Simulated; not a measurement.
An input:

```yaml
crystal:
  lattice:
    - [0.0, 3.0364081056, 3.0364081056]
    - [3.0364081056, 0.0, 3.0364081056]
    - [3.0364081056, 3.0364081056, 0.0]
  atoms:
    - { symbol: Li, position: [0.125, 0.125, 0.125] }
    - { symbol: Li, position: [0.875, 0.875, 0.875] }
hamiltonian:
  xc: blyp
  pseudopotentials:
    kind: paw
    paw:
      Li: "pseudopotentials/Li.paw"
basis:
  ecutwfc: 420
  fft_grid_basis: typed
kpoints:
  mp_grid: { grid: [15, 15, 15], shift: [0, 0, 0] }
magnetization:
  spin_polarized: false
scf:
  occupations: { method: fermi_dirac, width: 0.1 }
```

and its output:

```
Engine: dft, aarch64-unknown-linux-gnu
Pseudopotentials: kind: paw
Pseudopotential: Li, paw, valence charge 3, recommended cutoff 420 eV (normal) 
Functional definition: BLYP
  parameter beta = 0.0042
  parameter a = 0.04918
  parameter b = 0.132
  parameter c = 0.2533
  parameter d = 0.349
  exchange = b88_x(beta = beta)
  correlation = lyp_c(a = a, b = b, c = c, d = d)
Crystal: 2 atoms, lattice volume = 55.990 Å³
Basis set: ecut = 420 eV, 1067 PW (Γ), exchange–correlation on 60×60×60 points (8 copies of the dense FFT grid, shifted against one another)
Bands: 7, of which v1, the nominal top of the filled ones, is band 3 counted from 1 (2 counted from 0)
Symmetry: 48 space group operations
Space group: Fd-3m (ITA 227), of the structure as read, at distance tolerance 3.8e-5 Å
k-points: 120 of 3375
Non-local potential: Li, projectors of the file, l = 0: 3, l = 1: 2, l = 2: 1
PAW form: soft (Blöchl's): semilocal exchange-correlation on the pseudo side does not see the compensation charge
PAW one-centre angular grid: Li, 110 points (default); XC on 96 Gauss nodes
Initial density: superposition of atomic densities (neutral atoms: chi_scale 0, normalization atom), corrected by the library's trained network
Initial wavefunctions: pseudopotential atomic-orbital guess
Functional: x = b88, c = lyp
SCF iter   1: F=—  HF=-408.904857 eV  |F-HF|=—  |Δ(HF+E_count)|=         —  Δρ=1.19e-3  dr2=1.15e-3  ethr=1.77e-3  ⟨swp⟩=4.5  Hψ=5984  notcnv=0
SCF iter   2: F=—  HF=-408.907379 eV  |F-HF|=—  |Δ(HF+E_count)|=   2.52e-3  Δρ=8.29e-4  dr2=6.36e-4  ethr=1.91e-5  ⟨swp⟩=2.0  Hψ=1937  notcnv=0
SCF iter   3: F=—  HF=-408.909428 eV  |F-HF|=—  |Δ(HF+E_count)|=   2.05e-3  Δρ=2.23e-4  dr2=6.71e-5  ethr=1.06e-5  ⟨swp⟩=2.0  Hψ=1440  notcnv=0
SCF iter   4: F=—  HF=-408.909534 eV  |F-HF|=—  |Δ(HF+E_count)|=   1.06e-4  Δρ=3.00e-5  dr2=4.14e-7  ethr=1.12e-6  ⟨swp⟩=2.0  Hψ=1019  notcnv=0
iter 5 did not close the SCF: its close was put off for the readings that it lacked (scf_convergence_deferred on its scf_iter line)
SCF iter   5: F=-408.909540 eV  HF=-408.909540 eV  |F-HF|=7.62e-8  |Δ(HF+E_count)|=   5.31e-6  Δρ=4.57e-6  dr2=9.13e-9  ethr=6.90e-9  ⟨swp⟩=3.0  Hψ=1253  notcnv=0
SCF iter   6: F=-408.909540 eV  HF=-408.909540 eV  |F-HF|=1.32e-9  |Δ(HF+E_count)|=   9.58e-8  Δρ=5.97e-7  dr2=2.87e-10  ethr=1.52e-10  ⟨swp⟩=1.0  Hψ=2219  notcnv=0
SCF 1 converged in 6 iterations: F = -408.909540 eV  dr2 = 2.87e-10
SCF converged after 6 iterations
Free energy (F): -408.909540 eV
Harris-Foulkes:  -408.909540 eV  (|F-HF|=1.32e-9)
Internal energy: -408.878108 eV  (E = F + TS)
E sigma→0 (E₀):  -408.893824 eV
Entropy (-TS):   -0.031432 eV (-15.716 meV/atom)
Fermi energy:    0.591512 eV
--- Per-component energies (eV) ---
  E_band       = -191.994218
  E_kinetic    = 41.470832
  E_local      = -297.745905  (includes V_loc(G=0)·N_el)
  E_nonlocal   = -66.484572
  E_hartree    = 90.594679
  E_xc         = -18.504571
  E_vxc        = -23.943527  (∫ρ·V_xc dr)
  E_paw        = -43.251751  (= ΣΔE_a)
  E_vpaw       = -26.480531  (= ΣTr[D̂ρ^β])
  E_aug_tail   = 0.000034  (compensation charges beyond the density's cutoff)
  E_ewald      = -114.956853
  E_smearing   = -0.031432  (= −TS)
  E_closure    = -0.000000  (closes the sum)
  Σ components = -408.909540   (vs F -408.909540, Δ=0.00e0)
```

Timing: the run behind this (2 atoms in its input) needed 1.7 s (wall time) on 2 threads of Arm Neoverse V1. The host was shared, and the program was a development build.
